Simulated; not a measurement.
Input

```yaml
crystal:
  lattice:
    - [3.5070808964, 0.0, 0.0]
    - [-1.7535404482, 3.0372211494, 0.0]
    - [0.0, 0.0, 5.4772888711]
  atoms:
    - { symbol: Lu, position: [0.3333333333, 0.6666666667, 0.25] }
    - { symbol: Lu, position: [0.6666666667, 0.3333333333, 0.75] }
hamiltonian:
  xc: pbe
  pseudopotentials:
    kind: paw
    paw:
      Lu: "pseudopotentials/Lu.paw"
basis:
  ecutwfc: 350
  fft_grid_basis: typed
kpoints:
  mp_grid: { grid: [10, 10, 6], shift: [0, 0, 0] }
magnetization:
  spin_polarized: false
scf:
  occupations: { method: fermi_dirac, width: 0.1 }
  lower_state_search: "off"
output:
  stress: true
  write_density: true
  write_potential: true
  elf: true
  volumetric_format: npy
```

and its output:

```
Warning: basis.ecutwfc = 350 eV is below the records' recommended 420 eV, and the density's cutoff is lower with it unless basis.ecutrho_ratio is high enough to keep the records' density cutoff: compare with a run at a higher cutoff
band count auto-derived: 31 (N_el = 50.0; filled up to band 25; 30 by the electrons, moments and atoms)
Engine: dft, x86_64-unknown-linux-gnu
Pseudopotentials: kind: paw
Pseudopotential: Lu, paw, valence charge 25, recommended cutoff 420 eV (normal) 
Functional definition: PBE
  parameter kappa = 0.804
  parameter beta = 0.06672455060314922
  exchange = pbe_x(kappa = kappa, mu = beta*pi^2/3)
  correlation = pbe_c(beta = beta)
Crystal: 2 atoms, lattice volume = 58.343 Å³
Basis set: ecut = 350 eV, 881 PW (Γ)
Bands: 31, of which v1, the nominal top of the filled ones, is band 25 counted from 1 (24 counted from 0)
Symmetry: 24 space group operations
Space group: P63/mmc (ITA 194), of the structure as read, at distance tolerance 3.9e-5 Å
k-points: 56 of 600
Non-local potential: Lu, projectors of the file, l = 0: 3, l = 1: 2, l = 2: 2, l = 3: 3
PAW form: soft (Blöchl's): semilocal exchange-correlation on the pseudo side does not see the compensation charge
PAW one-centre angular grid: Lu, 590 points (default); XC on 64 Gauss nodes
Initial density: superposition of atomic densities (neutral atoms: chi_scale 0, normalization atom), corrected by the library's trained network
Initial wavefunctions: pseudopotential atomic-orbital guess
Functional: x = pbe(κ = 0.804, μ = 0.2195149727645171), c = pbe(β = 0.06672455060314922)
SCF iter   1: F=—  HF=-29464.900128 eV  |F-HF|=—  |Δ(HF+E_count)|=         —  Δρ=1.95e-3  dr2=1.44e-3  ethr=1.77e-3  ⟨swp⟩=7.4  Hψ=7695  notcnv=0
SCF iter   2: F=—  HF=-29464.899409 eV  |F-HF|=—  |Δ(HF+E_count)|=   7.19e-4  Δρ=1.24e-3  dr2=7.40e-4  ethr=2.88e-6  ⟨swp⟩=4.7  Hψ=6472  notcnv=0
SCF iter   3: F=—  HF=-29464.899357 eV  |F-HF|=—  |Δ(HF+E_count)|=   5.20e-5  Δρ=6.81e-4  dr2=1.98e-4  ethr=1.48e-6  ⟨swp⟩=2.4  Hψ=3363  notcnv=0
SCF iter   4: F=—  HF=-29464.899247 eV  |F-HF|=—  |Δ(HF+E_count)|=   1.10e-4  Δρ=2.97e-4  dr2=5.08e-5  ethr=3.95e-7  ⟨swp⟩=3.1  Hψ=3693  notcnv=0
SCF iter   5: F=—  HF=-29464.899251 eV  |F-HF|=—  |Δ(HF+E_count)|=   3.94e-6  Δρ=6.26e-5  dr2=1.28e-6  ethr=1.02e-7  ⟨swp⟩=3.6  Hψ=4058  notcnv=0
SCF iter   6: F=—  HF=-29464.899248 eV  |F-HF|=—  |Δ(HF+E_count)|=   2.76e-6  Δρ=2.22e-5  dr2=9.65e-8  ethr=1.00e-12  ⟨swp⟩=8.8  Hψ=38228  notcnv=0
SCF iter   7: F=—  HF=-29464.899247 eV  |F-HF|=—  |Δ(HF+E_count)|=   5.69e-7  Δρ=6.10e-6  dr2=7.63e-9  ethr=1.93e-10  ⟨swp⟩=17.9  Hψ=22671  notcnv=0
SCF iter   8: F=-29464.899247 eV  HF=-29464.899247 eV  |F-HF|=6.15e-10  |Δ(HF+E_count)|=   2.64e-8  Δρ=7.54e-7  dr2=2.47e-10  ethr=1.53e-11  ⟨swp⟩=13.9  Hψ=18373  notcnv=0
SCF 1 converged in 8 iterations: F = -29464.899247 eV  dr2 = 2.47e-10
SCF converged after 8 iterations
Free energy (F): -29464.899247 eV
Harris-Foulkes:  -29464.899247 eV  (|F-HF|=6.15e-10)
Internal energy: -29464.791840 eV  (E = F + TS)
E sigma→0 (E₀):  -29464.845543 eV
Entropy (-TS):   -0.107408 eV (-53.704 meV/atom)
Fermi energy:    13.682989 eV
--- Per-component energies (eV) ---
  E_band       = -8.924018
  E_kinetic    = 835.835002
  E_local      = -13469.359858  (includes V_loc(G=0)·N_el)
  E_nonlocal   = 1152.893147
  E_hartree    = 5641.172168
  E_xc         = -435.480303
  E_vxc        = -515.368935  (∫ρ·V_xc dr)
  E_paw        = -14748.513147  (= ΣΔE_a)
  E_vpaw       = 704.733244  (= ΣTr[D̂ρ^β])
  E_aug_tail   = 0.000161  (compensation charges beyond the density's cutoff)
  E_ewald      = -8441.339009
  E_smearing   = -0.107408  (= −TS)
  E_closure    = 0.000000  (closes the sum)
  Σ components = -29464.899247   (vs F -29464.899247, Δ=0.00e0)
--- Stress (GPa, compression-positive) ---
        0.000222       0.000000       0.000000
       -0.000000       0.000222      -0.000000
        0.000000      -0.000000       0.014009
  P = ⅓ Tr σ = 0.0048 GPa (0.048 kbar)
--- Band table (eV; the first three rows and the last of 56) ---
  k-point 0: bands = ["-42.4635", "-42.4279", "-13.4339", "-13.0051", "-13.0051", "-12.9205", "-12.9205", "-12.8909", "7.6710", "8.7372", "8.7476", "8.7562", "8.7778", "8.7778", "8.7833", "8.7833", "8.7947", "8.7947", "8.8024", "8.8270", "8.8270", "8.8466", "8.8508", "11.3040", "14.3499", "15.8798", "15.8798", "16.3062", "16.6175", "16.6175", "17.1291"]
  k-point 1: bands = ["-42.4611", "-42.4303", "-13.3994", "-12.9995", "-12.9995", "-12.9293", "-12.9262", "-12.9262", "7.8764", "8.7324", "8.7517", "8.7568", "8.7662", "8.7662", "8.7855", "8.7855", "8.7996", "8.7996", "8.8010", "8.8330", "8.8330", "8.8469", "8.8506", "11.0433", "14.3063", "15.7690", "15.7690", "16.0899", "16.4344", "16.4344", "17.4746"]
  k-point 2: bands = ["-42.4546", "-42.4368", "-13.3037", "-13.0326", "-12.9840", "-12.9840", "-12.9418", "-12.9418", "8.4618", "8.7309", "8.7417", "8.7595", "8.7595", "8.7710", "8.7710", "8.7714", "8.7955", "8.8187", "8.8187", "8.8379", "8.8379", "8.8477", "8.8498", "10.2991", "14.4436", "15.5434", "15.6799", "15.6799", "16.0734", "16.0734", "18.2173"]
  k-point 55: bands = ["-42.4283", "-42.4283", "-13.3246", "-13.3246", "-13.1754", "-13.1754", "-12.9840", "-12.9840", "8.7703", "8.7703", "8.7758", "8.7758", "8.7797", "8.7797", "8.7871", "8.7871", "8.7995", "8.7995", "8.8039", "8.8039", "8.8270", "8.8270", "12.7090", "12.7090", "13.5774", "13.5774", "14.0857", "14.0857", "16.9962", "16.9962", "19.1241"]
```

Command:

```sh
dft run input.yaml --threads 1 --pin off --max-ram 3584MiB --backend cpu --events-out ev --progress --plain --runs-dir out
```

On 1 thread of Intel(R) Xeon(R) Platinum 8259CL CPU @ 2.50GHz (Skylake/Cascade Lake) (shared host) this took about 12 s of wall time and 12 s of CPU time.
